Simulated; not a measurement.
All numbers below come from DFT PBE, scalar-relativistic, plane waves, PAW. All cells share a 420 eV cutoff and Γ-centred k meshes spaced at most about 0.3 Å⁻¹ (about 0.25 or finer for metals, 2π included). No spin polarisation in the final relaxations.

These are static total energies at zero pressure. All come from trial cells, and lower structures may exist.

Question: These unrelaxed guesses for TaAl3N4 are each relaxed within their symmetry. Order them by the energy at which they end, lowest first.
A.

Space group P-6m2 (No. 187). a = 3.135 Å, b = 3.135 Å, c = 12.306 Å, α = 90.00°, β = 90.00°, γ = 120.00°
```csv
atom,site,symmetry,x,y,z
Ta,1a,-6m2,0.0000,0.0000,0.0000
Al,2g,3m.,0.0000,0.0000,0.2500
Al,1b,-6m2,0.0000,0.0000,0.5000
N,2i,3m.,0.6667,0.3333,0.8750
N,2i,3m.,0.6667,0.3333,0.3750
```

B.

Space group P-3m1 (No. 164). a = 3.347 Å, b = 3.347 Å, c = 10.800 Å, α = 90.00°, β = 90.00°, γ = 120.00°
```json
{"atom": "Ta", "site": "1a", "symmetry": "-3m.", "x": "0.0000", "y": "0.0000", "z": "0.0000"}
{"atom": "Al", "site": "1b", "symmetry": "-3m.", "x": "0.0000", "y": "0.0000", "z": "0.5000"}
{"atom": "Al", "site": "2c", "symmetry": "3m.", "x": "0.0000", "y": "0.0000", "z": "0.2500"}
{"atom": "N", "site": "2d", "symmetry": "3m.", "x": "0.3333", "y": "0.6667", "z": "0.1250"}
{"atom": "N", "site": "2d", "symmetry": "3m.", "x": "0.3333", "y": "0.6667", "z": "0.6250"}
```

C.

Space group P4/mmm (No. 123). a = 3.333 Å, b = 3.333 Å, c = 9.428 Å, α = 90.00°, β = 90.00°, γ = 90.00°
```json
{"atom": "Ta", "site": "1d", "symmetry": "4/mmm", "x": "0.5000", "y": "0.5000", "z": "0.5000"}
{"atom": "Al", "site": "2g", "symmetry": "4mm", "x": "0.0000", "y": "0.0000", "z": "0.2500"}
{"atom": "Al", "site": "1c", "symmetry": "4/mmm", "x": "0.5000", "y": "0.5000", "z": "0.0000"}
{"atom": "N", "site": "1a", "symmetry": "4/mmm", "x": "0.0000", "y": "0.0000", "z": "0.0000"}
{"atom": "N", "site": "2h", "symmetry": "4mm", "x": "0.5000", "y": "0.5000", "z": "0.2500"}
{"atom": "N", "site": "1b", "symmetry": "4/mmm", "x": "0.0000", "y": "0.0000", "z": "0.5000"}
```

D.

Space group I4/mmm (No. 139). a = 4.714 Å, b = 4.714 Å, c = 9.428 Å, α = 90.00°, β = 90.00°, γ = 90.00°
```
atom  site  symmetry       x       y       z
  Ta    2a     4/mmm  0.0000  0.0000  0.0000
  Al    2b     4/mmm  0.5000  0.5000  0.0000
  Al    4d      -4m2  0.5000  0.0000  0.2500
   N    4e       4mm  0.5000  0.5000  0.2500
   N    4c      mmm. 0.0000  0.5000  0.0000
```

Answer: B (ends in P-3m1, 0 meV/atom), C (ends in P4/mmm, 35 meV/atom), D (ends in I4/mmm, 133 meV/atom), A (ends in P-6m2, 277 meV/atom).

Spin–orbit coupling, which can matter for Ta, is left out. Cells relaxed within their symmetry can be saddle points. Some candidate types were left out of the draw beforehand, so a known form may be missing.

Cost: 4 of the runs behind this (PBE cell relaxation; inputs of 8 atoms) took 19 to 55 s of wall time each, on one thread of Intel Xeon 6975P-C (Granite Rapids). Launch command: `dft run input.yaml --threads 1 --pin off --max-ram 2560MiB --backend cpu --events-out ev --progress --plain --runs-dir out`. The hosts were shared, so the times are rough. The program was a development build.
